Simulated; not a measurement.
CrTe2 (2H monolayer) at its r2SCAN geometry, run in a PAW code at 3 levels of theory. No magnetic order. The prototype was imposed, so other structures may be more stable.

The r2SCANh input:
```yaml
crystal:
  lattice:
    - [3.4864298362, 0.0, 0.0]
    - [-1.7432149181, 3.0193368067, 0.0]
    - [0.0, 0.0, 31.0453894408]
  atoms:
    - { symbol: Cr, position: [0.3333333333, 0.6666666667, 0.2898981189] }
    - { symbol: Te, position: [0.6666666667, 0.3333333333, 0.3441764876] }
    - { symbol: Te, position: [0.6666666667, 0.3333333333, 0.2356197502] }
  periodic: [true, true, false]
kpoints:
  mp_grid: { grid: [6, 6, 1] }
  band_path:
    path: [[0.0, 0.0, 0.0], [0.5, 0.0, 0.0], [0.3333333333, 0.3333333333, 0.0]]
    npoints: 1
hamiltonian:
  xc: r2scanh
scf:
  occupations: { method: fixed }
  n_extra_bands: 4
output:
  forces: true
  stress: true
  eigenvalues: true
```

Main results, then, where recorded, the levels near the gap in eV from the Fermi energy (columns number the bands from 0), one row a point of the path (Γ, M, K):
```
Crystal: 3 atoms, lattice volume = 326.806 Å³
Symmetry: 12 space group operations
Space group: P-6m2 (ITA 187)
```
```
Basis set: ecut = 500 eV, 8273 PW (Γ)
Bands: 27, of which v1, the nominal top of the filled ones, is band 23 counted from 1 (22 counted from 0)
k-points: 7 of 36 (time reversal used)
Exchange kernel: α = 0.1000, full range, Wigner–Seitz truncation, v(0) = 17392.4476 eV·Å³, q-mesh 6×6×1
hybrid outer 1: dexx = +1.075e-3 eV, tail = 2.16e-6 eV
hybrid outer 2: dexx = +2.088e-8 eV, tail = 9.93e-9 eV, Δε = 2.22e-4 eV, ΔF = 1.04e-3 eV/Å
Free energy (F): -17370.966851 eV
Fermi energy:    -5.218602 eV
--- Forces (eV/Å), atoms counted from 1 ---
  atom   1  Cr      0.00000      0.00000      0.00000
  atom   2  Te      0.00000      0.00000    -0.20840
  atom   3  Te      0.00000      0.00000      0.20840
--- 2D stress c σ (N/m, compression-positive) ---
       -1.109519       0.000000       0.000000
        0.000000      -1.109519       0.000000
        0.000000       0.000000       0.000000
  P = ½ c Tr σ = -1.1095 N/m
```
```tsv
band_19	band_20	band_21	band_22	band_23	band_24	band_25
-1.546	-0.838	-0.838	-0.272	3.709	3.709	3.759
-2.139	-1.473	-0.707	-0.706	1.206	1.447	3.363
-3.665	-3.294	-1.488	0.000	0.964	1.849	2.022
```

r2SCANh gives a direct gap of 0.96 eV at K.

HSE06+SOC. Against the first input these blocks differ (the band path and keys that only write files left aside):
```yaml
hamiltonian:
  xc: hse06
scf:
  occupations: { method: fermi_dirac, width: 0.02 }
  n_extra_bands: 8
magnetization:
  noncollinear: true
  spin_orbit: true
output:
  eigenvalues: true
```

```
Basis set: ecut = 420 eV, 6361 PW (Γ)
Bands: 54, of which v1, the nominal top of the filled ones, is band 46 counted from 1 (45 counted from 0)
k-points: 7 of 36 (time reversal used)
Exchange kernel: α = 0.2500, screened, ω = 0.2079 Å⁻¹, Wigner–Seitz truncation, v(0) = 1046.0106 eV·Å³, q-mesh 6×6×1
hybrid outer 1: dexx = +1.642e-2 eV, tail = 1.42e-4 eV
hybrid outer 2: dexx = +7.794e-6 eV, tail = 2.25e-7 eV, Δε = 5.11e-3 eV
Free energy (F): -17340.081677 eV
Fermi energy:    -4.626292 eV
```
```tsv
band_38	band_39	band_40	band_41	band_42	band_43	band_44	band_45	band_46	band_47	band_48	band_49	band_50	band_51
-2.030	-2.030	-1.548	-1.548	-1.280	-1.280	-0.796	-0.796	2.786	2.786	2.977	2.977	3.564	3.564
-2.718	-2.718	-2.108	-2.108	-1.319	-1.319	-1.134	-1.134	0.634	0.634	0.930	0.930	2.860	2.860
-4.610	-3.977	-3.843	-3.713	-2.081	-2.051	-0.715	-0.338	0.339	0.405	1.253	1.324	1.393	1.663
```

The HSE06+SOC gap is direct at K: 0.68 eV.

PBE0. Against the first input these blocks differ (the band path and keys that only write files left aside):
```yaml
hamiltonian:
  xc: pbe0
```

```
Basis set: ecut = 420 eV, 6361 PW (Γ)
Bands: 27, of which v1, the nominal top of the filled ones, is band 23 counted from 1 (22 counted from 0)
k-points: 7 of 36 (time reversal used)
Exchange kernel: α = 0.2500, full range, Wigner–Seitz truncation, v(0) = 17392.4476 eV·Å³, q-mesh 6×6×1
hybrid outer 1: dexx = +2.082e-2 eV, tail = 1.48e-4 eV
hybrid outer 2: dexx = +3.241e-6 eV, tail = 3.89e-8 eV, Δε = 3.85e-3 eV, ΔF = 7.53e-4 eV/Å
Free energy (F): -17342.929419 eV
Fermi energy:    -5.515914 eV
--- Forces (eV/Å), atoms counted from 1 ---
  atom   1  Cr      0.00000      0.00000      0.00000
  atom   2  Te      0.00000      0.00000    -0.35630
  atom   3  Te      0.00000      0.00000      0.35630
--- 2D stress c σ (N/m, compression-positive) ---
       -2.645407       0.000000       0.000000
        0.000000      -2.645407       0.000000
        0.000000       0.000000       0.000000
  P = ½ c Tr σ = -2.6454 N/m
```
```tsv
band_19	band_20	band_21	band_22	band_23	band_24	band_25
-1.666	-0.886	-0.886	-0.319	4.444	4.444	4.533
-2.235	-1.541	-0.773	-0.669	1.859	2.160	4.100
-3.723	-3.366	-1.568	0.000	1.585	2.500	2.785
```

With PBE0 the gap is 1.59 eV and direct, at K. The mean in-plane stress at these positions is -2.6 N/m, compression counted positive. The stress of a hybrid is loosely converged here.

Totals of different functionals, or with and without spin-orbit coupling, can't be compared.

Only the levels marked +SOC include spin-orbit coupling.

The meshes of the hybrids are coarse, so their gaps aren't converged to the digits shown.

Run times: 6 timed runs behind this (inputs of 3 atoms) took 10 s to 2.2 min of wall time each (median 38 s), on 2 threads of AMD EPYC 7R13 (Zen 3), plus one NVIDIA H100 GPU for 5 of the runs. Among them: PBE band structure, 10 s on 2 threads; r2SCAN relaxation, 27 s on one NVIDIA H100 GPU, with 2 threads; PBE relaxation, 35 s on one NVIDIA H100 GPU, with 2 threads; PBE0 single point, 41 s on one NVIDIA H100 GPU, with 2 threads; r2SCANh single point, 95 s on one NVIDIA H100 GPU, with 2 threads. Each time covers all that its run computed. The hosts were shared, so the times are rough. The program was a development build.
